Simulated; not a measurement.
SrClI (Janus 1T monolayer) at its r2SCAN geometry, run at 3 levels of theory. Note: simulated data, non-magnetic, for a generated structure that need not be the stable one.

The LDA input:
```yaml
crystal:
  lattice:
    - [4.5912437501, 0.0, 0.0]
    - [-2.295621875, 3.9761337225, 0.0]
    - [0.0, 0.0, 31.1558314144]
  atoms:
    - { symbol: Sr, position: [0.0, 0.0, 0.295537662] }
    - { symbol: Cl, position: [0.3333333333, 0.6666666667, 0.33690637] }
    - { symbol: I, position: [0.6666666667, 0.3333333333, 0.2341674103] }
  periodic: [true, true, false]
kpoints:
  mp_grid: { grid: [6, 6, 1] }
  band_path:
    path: [[0.0, 0.0, 0.0], [0.5, 0.0, 0.0], [0.3333333333, 0.3333333333, 0.0]]
    npoints: 1
hamiltonian:
  xc: lda
scf:
  occupations: { method: fixed }
  n_extra_bands: 4
output:
  forces: true
  stress: true
  eigenvalues: true
```

Main results, then, where recorded, the levels near the gap in eV from the Fermi energy (columns number the bands from 0), one row a point of the path (Γ, M, K):
```
Crystal: 3 atoms, lattice volume = 568.762 Å³
Symmetry: 6 space group operations
Space group: P3m1 (ITA 156)
```
```
Basis set: ecut = 420 eV, 11175 PW (Γ)
k-points: 7 of 36 (time reversal used)
SCF 1 converged in 7 iterations: F = -11850.247514 eV  dr2 = 1.41e-8
Free energy (F): -11850.247514 eV
Fermi energy:    -6.826093 eV
--- Forces (eV/Å), atoms counted from 1 ---
  atom   1  Sr      0.00000      0.00000    -0.02659
  atom   2  Cl      0.00000      0.00000    -0.29771
  atom   3  I       0.00000      0.00000      0.32363
--- 2D stress c σ (N/m, compression-positive) ---
       -1.412874       0.000000       0.000000
        0.000000      -1.412874       0.000000
        0.000000       0.000000       0.000000
  P = ½ c Tr σ = -1.4129 N/m
```
```tsv
band_14	band_15	band_16	band_17	band_18	band_19
-0.633	0.000	0.000	4.156	5.168	5.168
-1.162	-0.541	-0.353	4.314	5.870	6.268
-0.960	-0.868	-0.570	5.122	5.390	5.885
```

The LDA gap is direct at Γ: 4.16 eV.

**Question.** In the first input these blocks are replaced (the band path and keys that only write files left aside):
```yaml
hamiltonian:
  xc: hse06
```
What comes out?

**Answer.**
```
Basis set: ecut = 420 eV, 11175 PW (Γ)
k-points: 7 of 36 (time reversal used)
SCF 1 stopped early in 2 iterations: F = -12142.858678 eV  dr2 = 1.86e-4
Exchange kernel: α = 0.2500, screened, ω = 0.2079 Å⁻¹, Wigner–Seitz truncation, v(0) = 1046.9166 eV·Å³, q-mesh 6×6×1
SCF 2 stopped early in 8 iterations: F = -12151.082812 eV  dr2 = 1.75e-7
hybrid outer 1: dexx = +5.093e-3 eV, tail = 8.55e-6 eV
SCF 3 converged in 4 iterations: F = -12151.082756 eV  dr2 = 1.29e-9
hybrid outer 2: dexx = +1.308e-7 eV, tail = 6.06e-9 eV, Δε = 2.61e-3 eV, ΔF = 9.77e-3 eV/Å
SCF 4 converged in 2 iterations: F = -12151.082756 eV  dr2 = 1.52e-10
hybrid outer 3: dexx = +7.500e-11 eV, tail = 3.56e-10 eV, Δε = 6.36e-5 eV, ΔF = 3.77e-4 eV/Å
Free energy (F): -12151.082756 eV
Fermi energy:    -7.316668 eV
--- Forces (eV/Å), atoms counted from 1 ---
  atom   1  Sr      0.00000      0.00000    -0.01178
  atom   2  Cl      0.00000      0.00000    -0.00732
  atom   3  I       0.00000      0.00000      0.01909
--- 2D stress c σ (N/m, compression-positive) ---
        0.034434       0.000000       0.000000
        0.000000       0.034434       0.000000
        0.000000       0.000000       0.000000
  P = ½ c Tr σ = 0.0344 N/m
```
```tsv
band_14	band_15	band_16	band_17	band_18	band_19
-0.677	0.000	0.000	5.369	6.527	6.527
-1.251	-0.571	-0.367	5.584	7.170	7.454
-1.013	-0.917	-0.594	6.444	6.709	7.235
```
HSE06 gives a direct gap of 5.37 eV at Γ. The mean stress, 0.0 N/m, is small, and the program warns that its thresholds are loose for a hybrid's stress.

PBE0. Against the first input these blocks differ (the band path and keys that only write files left aside):
```yaml
hamiltonian:
  xc: pbe0
```

```
Basis set: ecut = 420 eV, 11175 PW (Γ)
k-points: 7 of 36 (time reversal used)
SCF 1 stopped early in 2 iterations: F = -12142.858761 eV  dr2 = 1.86e-4
Exchange kernel: α = 0.2500, full range, Wigner–Seitz truncation, v(0) = 25671.5192 eV·Å³, q-mesh 6×6×1
SCF 2 stopped early in 6 iterations: F = -12150.220469 eV  dr2 = 2.78e-6
hybrid outer 1: dexx = +7.562e-3 eV, tail = 1.65e-5 eV
SCF 3 converged in 5 iterations: F = -12150.220428 eV  dr2 = 4.24e-10
hybrid outer 2: dexx = +3.783e-7 eV, tail = 6.97e-9 eV, Δε = 3.87e-3 eV, ΔF = 1.36e-2 eV/Å
SCF 4 converged in 2 iterations: F = -12150.220428 eV  dr2 = 6.79e-11
hybrid outer 3: dexx = +2.066e-10 eV, tail = 1.55e-10 eV, Δε = 2.73e-5 eV, ΔF = 2.43e-4 eV/Å
Free energy (F): -12150.220428 eV
Fermi energy:    -7.688378 eV
--- Forces (eV/Å), atoms counted from 1 ---
  atom   1  Sr      0.00000      0.00000    -0.00961
  atom   2  Cl      0.00000      0.00000    -0.01210
  atom   3  I       0.00000      0.00000      0.02165
--- 2D stress c σ (N/m, compression-positive) ---
        0.016691       0.000000       0.000000
        0.000000       0.016691       0.000000
        0.000000       0.000000       0.000000
  P = ½ c Tr σ = 0.0167 N/m
```
```tsv
band_14	band_15	band_16	band_17	band_18	band_19
-0.695	0.000	0.000	6.071	7.218	7.269
-1.282	-0.587	-0.377	6.312	7.903	8.172
-1.040	-0.942	-0.611	7.181	7.451	7.974
```

PBE0 gives a direct gap of 6.07 eV at Γ. The mean stress, 0.0 N/m, is small, and the program warns that its thresholds are loose for a hybrid's stress.

Totals of different functionals can't be compared.

No spin-orbit coupling is included; it can move band edges with weight on the heavy atoms by tenths of an eV.

Wall-clock times with 3 atoms in the input: LDA single point, 3.2 s; PBE band structure, 6.4 s; PBE relaxation, 12 s; r2SCAN relaxation, 33 s; PBE0 single point, 4 min; HSE06 single point, 4.1 min. They ran on 4 threads of Arm Neoverse V2. Launch command: `dft run input.yaml --threads 4 --pin off --max-ram 5529MiB --backend cpu --events-out ev --progress --plain --runs-dir out`. Each time covers all that its run computed. The hosts were shared, so the times are rough. The program was a development build.
